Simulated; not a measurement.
Level of theory: DFT PBE, scalar-relativistic, plane waves, PAW. Settings: cutoff 420 eV, Γ-centred meshes spaced at most about 0.3 Å⁻¹ (2π included), Gaussian smearing. No spin polarisation.

These are static total energies at zero pressure.

Task: Which of these relaxed structures of CaO is the lowest in energy?
A.

Space group P-6m2 (No. 187). a = 3.300 Å, b = 3.300 Å, c = 2.999 Å, α = 90.00°, β = 90.00°, γ = 120.00°
| atom | site | symmetry | x | y | z |
| --- | --- | --- | --- | --- | --- |
| Ca | 1b | -6m2 | 0.0000 | 0.0000 | 0.5000 |
| O | 1c | -6m2 | 0.3333 | 0.6667 | 0.0000 |

B.

Space group Pm-3m (No. 221). a = 2.934 Å, b = 2.934 Å, c = 2.934 Å, α = 90.00°, β = 90.00°, γ = 90.00°
| atom | site | symmetry | x | y | z |
| --- | --- | --- | --- | --- | --- |
| Ca | 1b | m-3m | 0.5000 | 0.5000 | 0.5000 |
| O | 1a | m-3m | 0.0000 | 0.0000 | 0.0000 |

Result: A. The other, B, lies 240 meV/atom higher. Forms: A tungsten carbide type, P-6m2; B caesium chloride type, Pm-3m. Counting O atoms around Ca (those within 1.25 times the shortest such distance or 1.15 times the sum of covalent radii): A has Ca 6; B has Ca 8. Both come from invented guesses. Shaken at random and relaxed again, A came back. The lowest form computed isn't among them: it has the rock salt type, space group Fm-3m (No. 225), 14.1 Å³/atom, is reached from a measured cell (COD) and lies 251 meV/atom below the best shown.

Cells without such a test can be saddle points. Some candidate types were left out of the draw beforehand, so a known form may be missing.
